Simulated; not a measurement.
## Calculated field gradients at the nuclei for LiNbO2 at a changed volume

The cell is a measured structure from the Crystallography Open Database (COD), relaxed with PBE at fixed cell and then changed (volume scaled by 0.96, ions relaxed).

```cif
data_LiNbO2
_symmetry_space_group_name_H-M 'P6_3/mmc'
_symmetry_Int_Tables_number 194
_cell_length_a 2.8815
_cell_length_b 2.8815
_cell_length_c 10.3176
_cell_angle_alpha 90.000
_cell_angle_beta 90.000
_cell_angle_gamma 120.000
loop_
_atom_site_label
_atom_site_type_symbol
_atom_site_symmetry_multiplicity
_atom_site_Wyckoff_symbol
_atom_site_fract_x
_atom_site_fract_y
_atom_site_fract_z
Li Li 2 a 0.0000 0.0000 0.0000
Nb Nb 2 d 0.3333 0.6667 0.7500
O O 4 f 0.3333 0.6667 0.1212
```

One atom of each set is listed.

Method: Kohn–Sham DFT, PBE, plane waves and PAW, scalar-relativistic, collinear spin, 420 eV cutoff, Γ-centred 12×12×3 k-points, Fermi–Dirac smearing 0.02 eV. Start moments as typed (μB): 2 on each Nb, none on the rest.

C_Q = eQV_zz/h, which is 24.18 MHz for Q = 1 b and V_zz = 10²¹ V/m²; η = (V_xx − V_yy)/V_zz. ν_Q = 3|C_Q|/[2I(2I − 1)].

⁷Li: I = 3/2, Q = -40.10 mb; Nb-93: I = 9/2, Q = -320.0 mb; O-17: I = 5/2, Q = -25.58 mb. Nuclear quadrupole moments: year-2017 set (Pyykkö).

Task: What field gradients does the calculation give at each kind of site?

Result: 

```tsv
site	atoms	first shell	C_Q (MHz)	η	ν_Q (MHz)
Li	2	6 O at 2.08 Å	-0.041	0.00	0.021
Nb	2	6 O at 2.13 Å	-30.2	0.00	1.26
O	4	3 Li at 2.08 Å, 3 Nb at 2.13 Å	1.01	0.00	0.152
```

An axis of threefold or higher order runs through Li, Nb and O, so V_zz lies along it and η is zero.

Without spin–orbit coupling (the program notes it for Nb) the gradients can shift by some per cent, and by up to a factor of two, as the program warns. At this changed cell the PBE pressure is 8 GPa. The start moments die out, and the run ends without spin.

The run behind this (8 atoms in its input) took 27 s (wall time) on one thread of Intel Xeon Platinum 8488C (Sapphire Rapids), with a peak memory of 0.59 GiB. Command: `dft run input.yaml --threads 1 --pin off --max-ram 3072MiB --backend cpu --events-out ev --progress --plain --runs-dir out`. The host was shared with other jobs. The program was a development build.
